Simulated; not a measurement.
Method: DFT PBE, scalar-relativistic, plane waves, PAW. Cutoff 420 eV, Γ-centred meshes of about 0.25 Å⁻¹ or finer for metals and 0.3 Å⁻¹ for insulators (2π included), Gaussian smearing. No spin polarisation.

Relaxed forms of CdF2:

Cell 1. Space group P-3m1 (No. 164), trigonal, a = 3.553 Å, c = 4.975 Å. Around Cd lie 6 F at 2.28 Å; around F lie 3 Cd at 2.28 Å.

Cell 2. Space group R-3m (No. 166), trigonal, a = 3.586 Å, c = 25.290 Å. Cd on its first site has 6 F at 2.28 Å; Cd on its second site has 6 F at 2.29 Å; around F on its first site lie 3 Cd at 2.29 Å; F on its second site is surrounded by 3 Cd at 2.28 Å.

Cell 3. Space group Fm-3m (No. 225), cubic, a = 5.481 Å. Cd is surrounded by 8 F at 2.37 Å; F is surrounded by 4 Cd at 2.37 Å and 6 F at 2.74 Å.

Their energies and Kohn–Sham gaps, in order of energy:

```json
{"row": "a", "ΔE (meV/atom)": "0", "gap on mesh (eV)": "2.92"}
{"row": "b", "ΔE (meV/atom)": "60", "gap on mesh (eV)": "3.07"}
{"row": "c", "ΔE (meV/atom)": "68", "gap on mesh (eV)": "3.44"}
```

Question: Which row belongs to which cell?

Answer: Row a is cell 3, row b is cell 2, row c is cell 1. Counting F atoms around Cd (those within 1.25 times the shortest such distance or 1.15 times the sum of covalent radii; the shortest distance is added where it is long for a bond): cell 1 (cadmium iodide type, P-3m1, 18.1 Å³/atom) has Cd 6; cell 2 (R-3m, 15.6 Å³/atom) has Cd 6; cell 3 (fluorite type, Fm-3m, 13.7 Å³/atom) has Cd 8 from 2.4 Å.

Gaps are read on each cell's k mesh and can be smaller between its points; Kohn–Sham gaps at this level usually fall short of measured ones. No dispersion correction is applied, so the spacing and binding between layers, chains or molecules are poorly described (P-3m1, R-3m), and this can change margins and order among such cells. With atoms moved at random, cell 2 and cell 3 came back. Cell 1 had no clear such test and can be a saddle point.

Wall time of the runs, where recorded: PBE cell relaxation (3 runs, 3 to 6 atoms), 12 to 80 s each on one thread; PBE phonon run, 95 s on 3 threads. They ran on Intel Xeon at 2.5 GHz (Skylake/Cascade Lake). Launch command of the longest: `dft run input.yaml --threads 3 --pin off --max-ram 7680MiB --backend cpu --events-out ev --progress --plain --runs-dir out`. This isn't a like-for-like benchmark. The hosts were shared, and the program was a development build.
